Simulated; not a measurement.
BiP in the NiAs-type structure

Method: PBE, scalar-relativistic; no spin polarisation; PAW, 420 eV, 10×10×6 k-mesh, Gaussian smearing of 0.05 eV. The datasets are the program's generated set soft_2.

```
Bi P
1.0
     4.04990    0.00000    0.00000
    -2.02495    3.50731    0.00000
     0.00000    0.00000    7.21648
Bi P
2 2
Cartesian
  0.0000 0.0000 0.0000
  0.0000 0.0000 3.6082
  0.0000 2.3382 1.8041
  2.0249 1.1691 5.4124
```

The start was a prototype's sites filled with these elements, not a measured cell.

Cell and atoms are those of this level's equilibrium.

The cell has space group P6_3/mmc (read at 0.01 Å). In it the stress is -0.01, -0.01, -0.01, 0.00, 0.00, 0.00 GPa and the largest force component 0.000 eV/Å. Each change below starts from this cell, without further relaxation. Stress is in GPa, positive in compression, in the order xx, yy, zz, yz, xz, xy; energies are counted from the cell above and are free energies with the smearing's entropy, which match forces and stress in a metal.

Q: What happens when atom 4 (P) is moved by 0.12 Å along z?

A: The energy changes by 14.7 meV per cell, and the force on it along the shift is -0.255 eV/Å (−F/u = 2.13 eV/Å²). Stress: 0.11, 0.11, 0.31, 0.00, 0.00, 0.00.
| atom | Fx (eV/Å) | Fy | Fz |
| --- | --- | --- | --- |
| Bi1 | 0.000 | 0.000 | -0.093 |
| Bi2 | 0.000 | 0.000 | -0.193 |
| P3 | 0.000 | 0.000 | 0.541 |
| P4 | 0.000 | 0.000 | -0.255 |
In a harmonic crystal the energy would rise by −½F·u = ½ × 2.13 × 0.12² eV = 15.3 meV, close to the run's value; the rest is anharmonic or numerical.

Q: What happens when atom 2 (Bi) is moved by 0.05 Å along x?

A: The energy changes by 1.3 meV per cell, and the force on it along the shift is -0.054 eV/Å (−F/u = 1.07 eV/Å²). Stress: 0.03, 0.00, 0.00, 0.02, 0.00, 0.00.
```tsv
atom	Fx (eV/Å)	Fy	Fz
Bi1	-0.013	0.000	0.000
Bi2	-0.054	0.000	0.000
P3	0.033	-0.003	-0.005
P4	0.033	0.003	0.005
```
In a harmonic crystal the energy would rise by −½F·u = ½ × 1.07 × 0.05² eV = 1.3 meV, which matches.

Q: A single strain component, atoms carried along, gave the stress 0.00, 0.01, 0.00, 0.00, 0.00, -0.75. Which component, and about how large?

A: An engineering strain of 2 % in xy; the energy changes by 4.8 meV per cell.

Q: What stress follows from an engineering strain of -1 % in zz, atoms carried along?

A: 0.49, 0.49, 1.55, 0.00, 0.00, 0.00 GPa; the energy changes by 4.9 meV per cell.
The change of the stress over the strain gives a clamped-atom stiffness of about 156 GPa for this component, a secant value that lies under the elastic constant in tension and over it in compression, by several per cent for each per cent of strain.
In a harmonic crystal the energy would rise by V(½Cε² − σ₀ε), with σ₀ the stress of the unstrained cell, = 4.9 meV, which matches.

Q: All atoms and the cell are disturbed at random:
```xyz
4
Lattice="4.0603 0.0144 -0.0249 -2.0176 3.4904 -0.0467 -0.0444 -0.1217 7.1352" Properties=species:S:1:pos:R:3 pbc="T T T"
Bi   -0.0727    0.1091    0.0566
Bi    0.0499   -0.1749    3.5770
P     0.0400    2.2954    1.6865
P     1.9589    1.0928    5.3109
```
Give the energy change, the stress and the forces.

A: 63.8 meV per cell; stress 0.51, 1.90, 2.19, 1.93, 0.62, 0.29 GPa.
```tsv
atom	Fx (eV/Å)	Fy	Fz
Bi1	0.050	-0.245	-0.331
Bi2	-0.048	0.051	0.433
P3	-0.165	0.303	0.162
P4	0.163	-0.109	-0.263
```

Q: All atoms and the cell are disturbed at random:
```xyz
4
Lattice="4.0658 0.0088 0.0283 -2.0253 3.5505 0.0119 0.0504 0.0535 7.2657" Properties=species:S:1:pos:R:3 pbc="T T T"
Bi   -0.0419    0.0160   -0.0113
Bi    0.0042    0.0840    3.6366
P     0.1403    2.4565    1.8363
P     2.0136    1.0832    5.4771
```
Give the energy change, the stress and the forces.

A: 127.6 meV per cell; stress 0.42, -2.39, -1.07, -0.68, -0.86, 0.82 GPa.
```tsv
atom	Fx (eV/Å)	Fy	Fz
Bi1	0.082	-0.046	0.058
Bi2	0.051	-0.065	-0.155
P3	-0.523	-0.433	0.130
P4	0.389	0.544	-0.033
```

Scalar-relativistic only: spin–orbit splittings of the heavy atoms' levels are missing.

Run times: 7 timed runs behind this (PBE single point; inputs of 4 atoms) took 3.8 to 34 s of wall time each (median 18 s), on 2 threads of Arm Neoverse V1. Launch command: `dft run input.yaml --threads 2 --pin off --max-ram 2662MiB --backend cpu --events-out ev --progress --plain --runs-dir out`. The hosts were shared, so the times are rough. The program was a development build.
